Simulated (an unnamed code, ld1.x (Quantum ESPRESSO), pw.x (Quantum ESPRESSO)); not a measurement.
## Equation-of-state test of one RRKJ potential (hafnium)

ld1.x (Quantum ESPRESSO) 7.5 input, shortened:

```
&input
   title='Hf', zed=72., rel=1, dft='PBE', iswitch=3,
   config='[Xe] 4f14 5d2.5 6s1.5 6p0'
 /
 &inputp
   pseudotype=2, tm=.false., lloc=0,
   nlcc=.true., new_core_ps=.true., rcore=1.35
 /
3
6P  2  1   0.00   0.00  4.20  4.20  0.0
5D  3  2   2.50   0.00  2.75  2.75  0.0
6S  1  0   1.50   0.00  3.05  3.05  0.0
 &test
   configts(1)='5d2.5 6s1.5 6p0'
 /
```

Atomic tests: cutoffs needed: 18 Ry and 21 Ry (the cutoffs (Ry, on a coarse ladder) from which the occupation-weighted sum of valence levels, in a spherical-Bessel basis at the reference potential, stays within 10 and 1 mRy of its value at 400 Ry); ghost test: no extra level below or beside the all-electron valence levels (p, d, s, f tested) (spherical-Bessel basis up to 400 Ry, 20 bohr box); largest excitation error: -81 meV (all-electron minus pseudo) for 5d2 6s0 6p2, out of 7 test configurations.

Crystal test: diamond Hf in pw.x 7.5, no spin, 8³ k-points, Fermi–Dirac smearing 0.01 Ry, cutoffs 50/200 Ry. The reference is all-electron LAPW (unnamed code) with the same functional, mesh and smearing; V0 and B0 come from Birch–Murnaghan fits to the pressures at five volumes. Errors are pseudo minus all-electron; Δ is the rms difference of the E(V) curves that follow from these fits, minima aligned, over ±6 % about the mean V0. Mesh and smearing are coarse, so the numbers serve the comparison and aren't converged zero-temperature values; the lattice is a test structure that the element need not adopt.

All-electron: a0 = 6.558 Å (V0 = 35.25 Å³/atom), B0 = 29.4 GPa.

Question: How far does the potential miss the all-electron equation of state?

Answer: mean pressure error (GPa): +0.03; a0 (Å): 6.560; a0 error (%): +0.03; B0 error (%): +4.0; Δ (meV/atom): 0.3. The largest radius (4.20 bohr) exceeds half the bond length (2.68 bohr), so the spheres overlap, which is one possible source of error among others.

```json
{"V (Å³/atom)": "33.483", "P all-electron (GPa)": "1.58", "P pseudo (GPa)": "1.67"}
{"V (Å³/atom)": "34.364", "P all-electron (GPa)": "0.76", "P pseudo (GPa)": "0.82"}
{"V (Å³/atom)": "35.245", "P all-electron (GPa)": "0.00", "P pseudo (GPa)": "0.03"}
{"V (Å³/atom)": "36.126", "P all-electron (GPa)": "-0.71", "P pseudo (GPa)": "-0.71"}
{"V (Å³/atom)": "37.007", "P all-electron (GPa)": "-1.37", "P pseudo (GPa)": "-1.39"}
```

Question: At the middle volume, how do free energy and pressure move when the wave cutoff is lowered (ecutrho kept at four times it)?

Answer:

```json
{"cutoff (Ry)": "22", "shift of F (meV/atom)": "+1.0", "shift of P (GPa)": "-0.11"}
{"cutoff (Ry)": "30", "shift of F (meV/atom)": "+0.4", "shift of P (GPa)": "+0.00"}
{"cutoff (Ry)": "40", "shift of F (meV/atom)": "-0.0", "shift of P (GPa)": "+0.01"}
```

The run at the middle volume (29 k-points, 11 iterations) took about 8.9 s on one core of a shared host (AMD EPYC 9R14, 96 threads, 370 GiB, load 18).
